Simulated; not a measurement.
**Calculated electric field gradients for FeBiO3 under strain**

The cell is a diffraction structure from the COD, relaxed with PBE at fixed cell and then changed (z compressed by 1 %, ions relaxed).

```yaml
crystal:
  lattice:
    - [5.57690, 0.00000, 0.00000]
    - [-2.78835, 4.82991, 0.00000]
    - [-0.00005, -3.21919, 4.57130]
  atoms:
    - { symbol: Fe, position: [0.68974, 0.81898, 0.79078] }
    - { symbol: Fe, position: [0.18975, 0.81898, 0.29078] }
    - { symbol: Bi, position: [0.91676, 0.27301, 0.47182] }
    - { symbol: Bi, position: [0.41675, 0.27301, 0.97182] }
    - { symbol: O, position: [0.97670, 0.79359, 0.60098] }
    - { symbol: O, position: [0.52537, 0.94153, 0.60094] }
    - { symbol: O, position: [0.47666, 0.94153, 0.10094] }
    - { symbol: O, position: [0.37740, 0.34228, 0.60094] }
    - { symbol: O, position: [0.02538, 0.34228, 0.10095] }
    - { symbol: O, position: [0.87739, 0.79358, 0.10098] }
```

Sites (sets of like atoms) are named by element and the number of their first atom in this list.

Computed with an electronic-structure code: DFT, PBE, plane waves and PAW, scalar-relativistic, collinear spin, 420 eV cutoff, Γ-centred 7×8×7 k-points, Fermi–Dirac smearing 0.02 eV. Start moments as typed (μB): 5 on each Fe, none on the rest. The program fits them to the shells of the files, so those used differ somewhat.

C_Q = eQV_zz/h, which is 24.18 MHz for Q = 1 b and V_zz = 10²¹ V/m²; η = (V_xx − V_yy)/V_zz.

²⁰⁹Bi: I = 9/2, Q = -516.0 mb; ¹⁷O: I = 5/2, Q = -25.58 mb. Quadrupole moments are those of Pyykkö's year-2017 table.

```
site  atoms (order as listed)                                                    first shell  V_xx, V_yy, V_zz (10²¹ V/m²)     η  C_Q (MHz)
  Fe                     1, 2                                             6 O at 1.95–2.13 Å            -1.34, -1.35, 2.69  0.00          –
  Bi                     3, 4                                             6 O at 2.32–2.45 Å            7.44, 7.47, -14.92  0.00        186
   O        5, 6, 7, 8, 9, 10  2 Fe at 1.95–2.13 Å, 2 Bi at 2.32–2.45 Å; also 1 Bi at 3.26 Å             0.77, 2.10, -2.87  0.46       1.78
```

Fe has no stable isotope with a ground-state quadrupole moment in the table, so no C_Q is given.

The moments were started parallel, and the run ended with some of them reversed. Spin–orbit coupling is left out, which by the program's warning shifts gradients at and beside heavy atoms such as Bi by some per cent, and by up to a factor of two. With these PAW files V_zz is typically within 2 to 3 % of all-electron values, but misses above 10 % occur on Fe. The magnetic order is the one that the run reached from its start moments, not necessarily the measured one.

The relaxation (4 steps) took 2.4 min of wall time (9.3 min of CPU time) and 3.2 GiB at its peak, on 4 threads of AMD EPYC 9R45 96-Core Processor (Zen 5) (x86_64; 16 cores open to the job, memory cap 8.0 GiB, no GPU), a shared host with a load of 0.4 a core.
